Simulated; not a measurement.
input.yaml

```yaml
crystal:
  lattice:
    - [4.6029593904, 0.0, 0.0]
    - [-2.3014796952, 3.9862797647, 0.0]
    - [0.0, 0.0, 2.894658037]
  atoms:
    - { symbol: Re, position: [1.0, 1.0, 1.0] }
    - { symbol: Re, position: [0.3333333333, 0.6666666667, 0.5] }
    - { symbol: Re, position: [0.6666666667, 0.3333333333, 0.5] }
hamiltonian:
  xc: blyp
  pseudopotentials:
    kind: paw
    paw:
      Re: "pseudopotentials/Re.paw"
basis:
  ecutwfc: 420
  fft_grid_basis: typed
kpoints:
  mp_grid: { grid: [9, 9, 13], shift: [0, 0, 0] }
magnetization:
  spin_polarized: false
scf:
  occupations: { method: fermi_dirac, width: 0.1 }
  lower_state_search: "off"
output:
  stress: true
  write_density: true
  write_potential: true
  elf: true
  volumetric_format: npy
```

Terminal output

```
Engine: dft, x86_64-unknown-linux-gnu
Pseudopotentials: kind: paw
Pseudopotential: Re, paw, valence charge 15, recommended cutoff 420 eV (normal) 
Functional definition: BLYP
  parameter beta = 0.0042
  parameter a = 0.04918
  parameter b = 0.132
  parameter c = 0.2533
  parameter d = 0.349
  exchange = b88_x(beta = beta)
  correlation = lyp_c(a = a, b = b, c = c, d = d)
Crystal: 3 atoms, lattice volume = 53.113 Å³
Basis set: ecut = 420 eV, 1023 PW (Γ), exchange–correlation on 64×64×40 points (8 copies of the dense FFT grid, shifted against one another)
Bands: 27, of which v1, the nominal top of the filled ones, is band 23 counted from 1 (22 counted from 0)
Symmetry: 24 space group operations
Space group: P6/mmm (ITA 191), of the structure as read, at distance tolerance 3.8e-5 Å
k-points: 84 of 1053
Non-local potential: Re, projectors of the file, l = 0: 3, l = 1: 2, l = 2: 2, l = 3: 1
PAW form: soft (Blöchl's): semilocal exchange-correlation on the pseudo side does not see the compensation charge
PAW frozen core: Re, regenerated for the run's functional, and the local potential with it (the file was generated under x = pbe(κ = 0.804, μ = 0.2195149727645171), c = pbe(β = 0.06672455060314922))
PAW one-centre angular grid: Re, 590 points (default); XC on 64 Gauss nodes
Initial density: superposition of atomic densities (neutral atoms: chi_scale 0, normalization atom), corrected by the library's trained network
Initial wavefunctions: pseudopotential atomic-orbital guess
Functional: x = b88, c = lyp
SCF iter   1: F=—  HF=-32676.713121 eV  |F-HF|=—  |Δ(HF+E_count)|=         —  Δρ=1.53e-2  dr2=1.29e-1  ethr=1.77e-3  ⟨swp⟩=4.8  Hψ=7913  notcnv=0
SCF iter   2: F=—  HF=-32676.697215 eV  |F-HF|=—  |Δ(HF+E_count)|=   1.59e-2  Δρ=9.08e-3  dr2=4.62e-2  ethr=2.87e-4  ⟨swp⟩=1.0  Hψ=2943  notcnv=0
SCF iter   3: F=—  HF=-32676.690854 eV  |F-HF|=—  |Δ(HF+E_count)|=   6.36e-3  Δρ=7.43e-4  dr2=2.30e-4  ethr=1.03e-4  ⟨swp⟩=2.0  Hψ=3332  notcnv=0
SCF iter   4: F=—  HF=-32676.690913 eV  |F-HF|=—  |Δ(HF+E_count)|=   5.92e-5  Δρ=1.57e-4  dr2=9.74e-6  ethr=5.12e-7  ⟨swp⟩=2.0  Hψ=3178  notcnv=0
SCF iter   5: F=—  HF=-32676.690920 eV  |F-HF|=—  |Δ(HF+E_count)|=   6.36e-6  Δρ=3.47e-5  dr2=3.26e-7  ethr=2.17e-8  ⟨swp⟩=2.1  Hψ=3704  notcnv=0
SCF iter   6: F=-32676.690920 eV  HF=-32676.690920 eV  |F-HF|=2.10e-9  |Δ(HF+E_count)|=   2.85e-7  Δρ=4.70e-6  dr2=9.83e-9  ethr=2.22e-10  ⟨swp⟩=8.0  Hψ=13724  notcnv=0
SCF 1 converged in 6 iterations: F = -32676.690920 eV  dr2 = 9.83e-9
SCF converged after 6 iterations
Free energy (F): -32676.690920 eV
Harris-Foulkes:  -32676.690920 eV  (|F-HF|=2.10e-9)
Internal energy: -32676.599101 eV  (E = F + TS)
E sigma→0 (E₀):  -32676.645011 eV
Entropy (-TS):   -0.091819 eV (-30.606 meV/atom)
Fermi energy:    19.785441 eV
--- Per-component energies (eV) ---
  E_band       = -393.474982
  E_kinetic    = 1601.328546
  E_local      = -2768.017747  (includes V_loc(G=0)·N_el)
  E_nonlocal   = 149.627554
  E_hartree    = 967.856011
  E_xc         = -1189.179357
  E_vxc        = -883.438069  (∫ρ·V_xc dr)
  E_paw        = -26064.202207  (= ΣΔE_a)
  E_vpaw       = -428.687453  (= ΣTr[D̂ρ^β])
  E_aug_tail   = -0.000232  (compensation charges beyond the density's cutoff)
  E_ewald      = -5374.512003
  E_core_change = 0.500336  (= ΣΔE_core)
  E_smearing   = -0.091819  (= −TS)
  E_closure    = 0.000000  (closes the sum)
  Σ components = -32676.690920   (vs F -32676.690920, Δ=0.00e0)
--- Stress (GPa, compression-positive) ---
      -27.991701       0.000000       0.000000
        0.000000     -27.991701       0.000000
        0.000000       0.000000     -24.671611
  P = ⅓ Tr σ = -26.8850 GPa (-268.850 kbar)
--- Band table (eV; the first three rows and the last of 84) ---
  k-point 0: bands = ["-60.1035", "-60.0599", "-59.9948", "-22.1673", "-22.1673", "-21.9662", "-21.9662", "-21.8364", "-21.6671", "-21.6603", "-21.5127", "-21.5127", "11.2679", "15.1739", "17.1848", "17.5082", "17.5082", "17.5558", "17.5558", "18.2569", "19.1487", "19.1487", "19.7999", "19.7999", "19.8410", "19.8410", "23.0450"]
  k-point 1: bands = ["-60.1018", "-60.0594", "-59.9938", "-22.1649", "-22.1649", "-21.9606", "-21.9606", "-21.8567", "-21.6917", "-21.6813", "-21.5144", "-21.5144", "11.4186", "15.3364", "17.3415", "17.3415", "17.4228", "17.4304", "17.4304", "18.4152", "19.0154", "19.0154", "19.8448", "19.8448", "20.0736", "20.0736", "22.9546"]
  k-point 2: bands = ["-60.0969", "-60.0582", "-59.9908", "-22.1582", "-22.1582", "-21.9448", "-21.9448", "-21.9124", "-21.7596", "-21.7392", "-21.5195", "-21.5195", "11.8533", "15.7808", "16.9131", "16.9131", "17.1118", "17.1118", "18.1235", "18.8935", "18.9097", "18.9097", "19.8102", "19.8102", "20.5470", "20.5470", "22.7698"]
  k-point 83: bands = ["-60.0607", "-60.0206", "-60.0206", "-22.3079", "-22.1365", "-22.1365", "-21.9721", "-21.8502", "-21.8502", "-21.8032", "-21.8032", "-21.4839", "14.7073", "16.0079", "16.0079", "16.4551", "17.0128", "17.0128", "18.0355", "18.0355", "18.9974", "18.9974", "20.4155", "21.8255", "22.2220", "23.2771", "23.2771"]
```

The BLYP equation of state behind this (3 atoms in its input) took 1.9 s (wall time) on 2 threads of Intel Xeon 6975P-C (Granite Rapids). The host was shared with other jobs. The program was a development build.
